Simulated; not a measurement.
Theory: DFT PBE, scalar-relativistic, plane waves, PAW. All cells share a 420 eV cutoff and Γ-centred k meshes spaced at most about 0.3 Å⁻¹ (about 0.25 or finer for metals, 2π included). Spin is collinear in cells that carry moments; the others ran without spin or lost their moments.

Temperature and zero-point effects are left out.

Two relaxed structures of Al₆FeCo₅:

A. (no moments)

```
Al Fe Co
1.0
     4.03667    0.00000    0.00000
     0.00000    4.03667    0.00000
     0.00000    0.00000    8.55449
Al Fe Co
6 1 5
Direct
  0.50000 0.00000 0.00000
  0.50000 0.00000 0.33564
  0.50000 0.00000 0.66436
  0.00000 0.50000 0.00000
  0.00000 0.50000 0.33564
  0.00000 0.50000 0.66436
  0.50000 0.50000 0.50000
  0.50000 0.50000 0.16585
  0.50000 0.50000 0.83415
  0.00000 0.00000 0.16592
  0.00000 0.00000 0.50000
  0.00000 0.00000 0.83408
```

B. (parallel moments up to 0.4 μB)

```
Al Co Fe
1.0
     2.85341    0.00000    0.00000
     0.00000    2.85341    0.00000
     0.00000    0.00000   17.14161
Al Co Fe
6 5 1
Cartesian
  0.0000 0.0000 12.8541
  0.0000 0.0000 9.9840
  0.0000 0.0000 7.1576
  0.0000 0.0000 4.2875
  0.0000 0.0000 1.4273
  0.0000 0.0000 15.7143
  1.4267 1.4267 11.4501
  1.4267 1.4267 5.6915
  1.4267 1.4267 2.8475
  1.4267 1.4267 14.2941
  1.4267 1.4267 0.0000
  1.4267 1.4267 8.5708
```

Question: Which arrangement of the elements on these sites is preferred, and by what margin?

Answer: A is lower, by 9 meV/atom. The two share one framework of sites and differ in which element sits where. A has space group P4/mmm (No. 123), 11.6 Å³/atom and no gap on its mesh; B has space group P4/mmm (No. 123), 11.6 Å³/atom and no gap. Counting all near atoms (those within 1.25 times the shortest distance at each site; a plus sign parts nearer from farther groups), A and B both have Al 8+6, Fe 8+6, Co 8+6. Their magnetic states differ too. In A, around Al on a site of symmetry mmm lie 8 Co at 2.47 Å and 6 Al at 2.85–2.87 Å; Fe has 8 Al at 2.46 Å and 6 Co at 2.85–2.86 Å; Co on a site of symmetry 4mm is surrounded by 8 Al at 2.47–2.49 Å, 5 Co at 2.84–2.85 Å and 1 Fe at 2.86 Å; 3 more sites not described. In B, Al on its first site has 8 Co at 2.46–2.48 Å and 6 Al at 2.85–2.87 Å; Co on a site of symmetry 4mm is surrounded by 8 Al at 2.46–2.49 Å, 5 Co at 2.84–2.85 Å and 1 Fe at 2.88 Å; Fe has 8 Al at 2.46 Å, 4 Fe at 2.85 Å and 2 Co at 2.88 Å; 4 more sites not described. Both come from invented guesses. Shaken at random and relaxed again, A came back. Shaken at random and relaxed again, B came back. Checks on A: no imaginary mode on a 2×2×1 q mesh.

The k mesh leaves some 4 meV/atom of noise in the energy of each metallic cell. Another magnetic order may lie lower.
